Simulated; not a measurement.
Method: DFT PBE, scalar-relativistic, plane waves, PAW. All cells share a 420 eV cutoff and Γ-centred k meshes spaced at most about 0.3 Å⁻¹ (2π included). No spin polarisation in the final relaxations.

These are static total energies at zero pressure. All come from trial cells, and lower structures may exist.

Question: These unrelaxed guesses for ScAlN2 are each relaxed within their symmetry. Order them by the energy at which they end, lowest first.
A.

```
Sc Al N
1.0
     3.38069    0.00000    0.00000
     0.00000    3.38069    0.00000
     0.00000    0.00000    4.78102
Sc Al N
1 1 2
Direct
  0.50000 0.50000 0.50000
  0.00000 0.00000 0.00000
  0.00000 0.50000 0.25000
  0.50000 0.00000 0.75000
```

B.

```
Sc Al N
1.0
     1.69035    0.97592    5.52065
    -1.69035    0.97592    5.52065
     0.00000   -1.95184    5.52065
Sc Al N
1 1 2
Direct
  0.00000 0.00000 0.00000
  0.50000 0.50000 0.50000
  0.25000 0.25000 0.25000
  0.75000 0.75000 0.75000
```

C.

```
Sc Al N
1.0
     3.40373    0.00000    0.00000
    -1.70186    2.94771    0.00000
     0.00000    0.00000    5.44618
Sc Al N
1 1 2
Direct
  0.66667 0.33333 0.50000
  0.33333 0.66667 0.00000
  0.33333 0.66667 0.38000
  0.66667 0.33333 0.88000
```

Answer: B (ends in R-3m, 0 meV/atom), C (ends in P3m1, 51 meV/atom), A (ends in P-4m2, 94 meV/atom).

Cells relaxed within their symmetry can be saddle points. Some candidate types were left out of the draw beforehand, so a known form may be missing.

Run times: 3 of the runs behind this (PBE cell relaxation; inputs of 4 atoms) needed 12 to 17 s of wall time each, on one thread of Intel Xeon 6975P-C (Granite Rapids). Launch command: `dft run input.yaml --threads 1 --pin off --max-ram 2560MiB --backend cpu --events-out ev --progress --plain --runs-dir out`. The hosts were shared, so the times are rough. The program was a development build.
